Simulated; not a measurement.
**LiCa15O16, a cell with a point defect**

```
CELL_PARAMETERS angstrom
-4.80486 4.80486 4.80486
4.80486 -4.80486 4.80486
4.80486 4.80486 -4.80486
ATOMIC_POSITIONS crystal
Li 0.00000 0.00000 0.00000
Ca 0.00000 0.25000 0.75000
Ca 0.00000 0.50000 0.50000
Ca 0.00000 0.75000 0.25000
Ca 0.25000 0.00000 0.75000
Ca 0.25000 0.25000 0.50000
Ca 0.25000 0.50000 0.25000
Ca 0.25000 0.75000 0.00000
Ca 0.50000 0.00000 0.50000
Ca 0.50000 0.25000 0.25000
Ca 0.50000 0.50000 0.00000
Ca 0.50000 0.75000 0.75000
Ca 0.75000 0.00000 0.25000
Ca 0.75000 0.25000 0.00000
Ca 0.75000 0.50000 0.75000
Ca 0.75000 0.75000 0.50000
O 0.50000 0.50000 0.50000
O 0.50000 0.75000 0.25000
O 0.50000 0.00000 0.00000
O 0.50000 0.25000 0.75000
O 0.75000 0.50000 0.25000
O 0.75224 0.75224 0.00000
O 0.75224 0.00000 0.75224
O 0.75000 0.25000 0.50000
O 0.00000 0.50000 0.00000
O 0.00000 0.75224 0.75224
O 0.00000 0.00000 0.50000
O 0.00000 0.24776 0.24776
O 0.25000 0.50000 0.75000
O 0.25000 0.75000 0.50000
O 0.24776 0.00000 0.24776
O 0.24776 0.24776 0.00000
```

Level: r2SCAN, collinear spin; 500 eV; 3×3×3 Γ-centred mesh; fermi-dirac occupations (width 0.1 eV); the program, fixed geometry.

No atom carries over 0.3 μB, and the net moment is 0.37 μB a cell; the state need not be the lowest.

Which atom feels the largest force, and which way?

The largest is on O32 (and as large on other atoms): 0.64 eV/Å, components (0.00, 0.00, 0.64). It makes 180° with the line to a nearest neighbour, Li1 at 2.38 Å, pointing away from it.

Is there a gap?

It is a metal, with about 8.5 states/eV a cell as the mean within 0.25 eV of the Fermi level, mostly O p (97 %).

What is the formation energy?

-3.06 eV an atom against the elements' usual phases (free molecules for gases, crystals otherwise, with no correction for O₂ or N₂), so it is bound against them; other compounds may still compete. Relaxing would lower it.

What do density and ELF say about some of the short contacts?

Li–O at 2.38 Å: least valence density 0.07 e/Å³ and ELF 0.02 there. Ca–O at 2.40 Å: least valence density 0.25 e/Å³ and ELF 0.08 there. Both are smooth PAW fields, read partly inside the augmentation spheres.

Origin: a cell with a point defect, so it need not be a known compound. Caveats: the k mesh is coarse if the cell is a metal.

The run behind this (32 atoms in its input) took 2.7 min of wall time on 4 threads (processor not recorded). The program was a development build.
